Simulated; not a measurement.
# ThS₂ in the fluorite structure

The computed numbers are results of r²SCAN, scalar-relativistic (no spin polarisation) in a plane-wave PAW code at 500 eV, 6×6×6 k-mesh, Gaussian smearing of 0.05 eV; PAW files: the program's generated set soft_2.

```
CELL_PARAMETERS angstrom
0.00000 3.33843 3.33843
3.33843 0.00000 3.33843
3.33843 3.33843 0.00000
ATOMIC_POSITIONS crystal
Th 0.00000 0.00000 0.00000
S 0.25000 0.25000 0.25000
S 0.75000 0.75000 0.75000
```

This is a trial structure; measured cells of the compound in the Crystallography Open Database are in space group Pnma.

The cell above was scaled in volume, its shape and atoms being fixed by the lattice's symmetry. Energies are counted from the cell above.

The cell is relaxed to zero pressure at this level.

| V (Å³/atom) | ΔE (meV/atom) | P from the stress (GPa) |
| --- | --- | --- |
| 23.813 | 13.26 | 4.29 |
| 24.309 | 3.40 | 2.11 |
| 24.805 | 0.00 | 0.12 |
| 25.301 | 2.45 | -1.68 |
| 25.797 | 10.20 | -3.31 |
| 26.541 | 30.71 | -5.47 |

Task: Do the energies and the pressures agree? Compare −ΔE/ΔV between neighbouring points (1 meV/Å³ = 0.1602 GPa) with the mean of their pressures.

Result: 
```json
{"interval (Å³/atom)": "23.81 to 24.31", "−ΔE/ΔV (GPa)": "3.2", "mean P (GPa)": "3.2"}
{"interval (Å³/atom)": "24.31 to 24.80", "−ΔE/ΔV (GPa)": "1.1", "mean P (GPa)": "1.1"}
{"interval (Å³/atom)": "24.80 to 25.30", "−ΔE/ΔV (GPa)": "-0.8", "mean P (GPa)": "-0.8"}
{"interval (Å³/atom)": "25.30 to 25.80", "−ΔE/ΔV (GPa)": "-2.5", "mean P (GPa)": "-2.5"}
{"interval (Å³/atom)": "25.80 to 26.54", "−ΔE/ΔV (GPa)": "-4.4", "mean P (GPa)": "-4.4"}
```
They differ by 0.03 GPa at most.

Task: What do the two routes give for V0, B0 and B0′?

Result: A third-order Birch–Murnaghan fit of the energies: V0 = 24.84 Å³/atom, B0 = 94 GPa, B0′ = 3.9. A polynomial of P in ln V, with B = −dP/d ln V at P = 0: V0 = 24.84 Å³/atom, B0 = 94 GPa, B0′ = 3.9.

B0·V0 = 93.9 GPa × 24.84 Å³ = 14.56 eV/atom sets the scale: near the minimum ΔE ≈ ½ B0 V0 x², with x = V/V0 − 1, and a pressure of 0.9 GPa squeezes the volume by about 1 %. At the ends of the curve: x = −4.1 % predicts 12.4 meV/atom and the run gives 13.3; x = +6.9 % predicts 34.3 meV/atom and the run gives 30.7. The lopsidedness is anharmonic: atoms resist being pushed together more than being pulled apart.

For elements this heavy, spin–orbit coupling would shift levels and gaps; it isn't included here.

Timing: 6 of the runs behind this (r2SCAN single point; inputs of 3 atoms) took 6.8 to 24 s of wall time each (median 8.5 s), on 4 threads (processor not recorded). The program was a development build.
